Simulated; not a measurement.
Computed with an electronic-structure code, DFT PBE, scalar-relativistic, plane waves, PAW. Settings: cutoff 420 eV, Γ-centred meshes spaced at most about 0.3 Å⁻¹, and about 0.25 Å⁻¹ or finer for metals (2π included), Gaussian smearing. No spin polarisation.

All energies are static (0 K, no zero-point motion).

Question: Order these relaxed structures of Ge4BC3 by energy, lowest first, with the energy over the lowest of them.
1.

```cif
data_structure
_symmetry_space_group_name_H-M 'P3m1'
_symmetry_Int_Tables_number 156
_cell_length_a 3.2679
_cell_length_b 3.2679
_cell_length_c 10.9774
_cell_angle_alpha 90.000
_cell_angle_beta 90.000
_cell_angle_gamma 120.000
_cell_volume 101.52
loop_
_atom_site_label
_atom_site_type_symbol
_atom_site_symmetry_multiplicity
_atom_site_Wyckoff_symbol
_atom_site_fract_x
_atom_site_fract_y
_atom_site_fract_z
_atom_site_occupancy
Ge1 Ge 1 a 0.00000 0.00000 0.50509 1
Ge2 Ge 1 c 0.66667 0.33333 0.74800 1
Ge3 Ge 1 a 0.00000 0.00000 0.99348 1
Ge4 Ge 1 b 0.33333 0.66667 0.26246 1
B1 B 1 a 0.00000 0.00000 0.18175 1
C1 C 1 a 0.00000 0.00000 0.68615 1
C2 C 1 c 0.66667 0.33333 0.92925 1
C3 C 1 b 0.33333 0.66667 0.44382 1
```

2.

```cif
data_structure
_symmetry_space_group_name_H-M 'P6/mmm'
_symmetry_Int_Tables_number 191
_cell_length_a 5.3840
_cell_length_b 5.3840
_cell_length_c 9.0849
_cell_angle_alpha 90.000
_cell_angle_beta 90.000
_cell_angle_gamma 120.000
_cell_volume 228.07
loop_
_atom_site_label
_atom_site_type_symbol
_atom_site_symmetry_multiplicity
_atom_site_Wyckoff_symbol
_atom_site_fract_x
_atom_site_fract_y
_atom_site_fract_z
_atom_site_occupancy
Ge1 Ge 2 e 0.00000 0.00000 0.64199 1
Ge2 Ge 6 i 0.00000 0.50000 0.64484 1
B1 B 2 c 0.33333 0.66667 0.00000 1
C1 C 6 l 0.84209 0.15791 0.00000 1
```

3.

```cif
data_structure
_symmetry_space_group_name_H-M 'P-43m'
_symmetry_Int_Tables_number 215
_cell_length_a 4.6739
_cell_length_b 4.6739
_cell_length_c 4.6739
_cell_angle_alpha 90.000
_cell_angle_beta 90.000
_cell_angle_gamma 90.000
_cell_volume 102.11
loop_
_atom_site_label
_atom_site_type_symbol
_atom_site_symmetry_multiplicity
_atom_site_Wyckoff_symbol
_atom_site_fract_x
_atom_site_fract_y
_atom_site_fract_z
_atom_site_occupancy
Ge1 Ge 4 e 0.74840 0.74840 0.25160 1
B1 B 1 a 0.00000 0.00000 0.00000 1
C1 C 3 c 0.50000 0.50000 0.00000 1
```

Answer: 2 (0 meV/atom), 1 (67 meV/atom), 3 (105 meV/atom). Forms: cell 2 P6/mmm; cell 1 P3m1; cell 3 P-43m. Cell 2 holds Ge–Ge nets (shortest 2.58 Å) and C–C units of three or more atoms (shortest 1.47 Å) (bonds between like non-metal atoms; other contacts aren't counted). All come from invented guesses. Even the lowest of the cells shown lies +0.41 eV/atom against the elements.

No dispersion correction is applied, so the spacing and binding between layers, chains or molecules are poorly described (P6/mmm), and this can change margins and order among such cells. In P3m1, P-43m an odd number of electrons in the primitive cell allows no gap without spin; a larger cell or a magnetic state could open one. Cells relaxed within their symmetry can be saddle points. Some types were kept out of the candidates beforehand, so the set may lack a known form.
